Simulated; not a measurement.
# A strain series on TlCl (CsCl type): epitaxial in the xy plane

TlCl (CsCl type), relaxed with r2SCAN in a plane-wave code, then strained (epitaxial in the xy plane; changes of length per length, axes as in the cell below) with the atoms relaxed again within the symmetry that is left. Space group Pm-3m (No. 221), cubic; conventional cell a = 3.839 Å, 28.29 Å³ an atom. Around Tl lie 8 Cl at 3.32 Å; around Cl lie 8 Tl at 3.32 Å. (Simulation; spin polarisation is off.)

```yaml
crystal:
  lattice:
    - [3.83883, 0.00000, 0.00000]
    - [0.00000, 3.83883, 0.00000]
    - [0.00000, 0.00000, 3.83883]
  atoms:
    - { symbol: Tl, position: [0.00000, 0.00000, 0.00000] }
    - { symbol: Cl, position: [0.50000, 0.50000, 0.50000] }
```

Gaps are the least over each mesh (PBE 6×6×6, r2SCAN 6×6×6, HSE06 4×4×4 when unstrained) and the special points, which keep their unstrained names; stress is the change from the unstrained cell, compression positive.

```
strain (%)  free normal strain (%)  gap, PBE (eV)  gap, r2SCAN (eV)  gap, HSE06 (eV)  edges, HSE06  in-plane stress, r2SCAN (GPa)  energy rise, r2SCAN (meV/atom)
       0.0                    0.00          2.084             2.508            2.848             X                           0.00                             0.0
     +0.83                   -0.64          2.040             2.460            2.804         X → X                          -0.42                             0.6
     +0.91                   -0.73          2.034             2.454            2.798         X → X                          -0.45                             0.7
```

Task: Estimate the row for a strain of +5.29 %.

Result:
```
strain (%)  free normal strain (%)  gap, PBE (eV)  gap, r2SCAN (eV)  gap, HSE06 (eV)  edges, HSE06  in-plane stress, r2SCAN (GPa)  energy rise, r2SCAN (meV/atom)
     +5.29                   -3.32          1.887             2.293            2.666         X → X                          -2.49                            24.3
```

With HSE06 the edges change from X (direct) to X → X (indirect) between 0.0 and +0.83 %. With r2SCAN the edges change from X (direct) to X → X (indirect) between 0.0 and +0.83 %. With PBE the edges change from X (direct) to X → X (indirect) between 0.0 and +0.83 %.

Spin-orbit coupling is left out; in compounds of Pb, Bi, Tl or Hg it can lower a gap by up to about 1 eV, split its edges or invert the bands.

The meshes of the hybrids are coarse, so their gaps aren't converged to the digits shown.

Wall-clock times with 2 atoms in the input: PBE band structure, 1.1 s on 2 threads; PBE single point (3 runs), 1.1 to 3.3 s each on 4 threads; r2SCAN single point (4 runs), 1.6 to 4.8 s each on 2 to 4 threads; r2SCAN relaxation, 5.4 s on 2 threads; PBE relaxation, 6.6 s on 2 threads; HSE06 single point (4 runs), 14 to 52 s each on 2 to 4 threads. They ran on Arm Neoverse V1 or Intel Xeon Platinum 8488C (Sapphire Rapids), where recorded. Launch command of the longest: `dft run input.yaml --threads 4 --pin off --max-ram 3686MiB --backend cpu --events-out ev --progress --plain --runs-dir out`. The times give a sense of scale, and aren't a controlled comparison. Some hosts were shared with other jobs. The program was a development build.
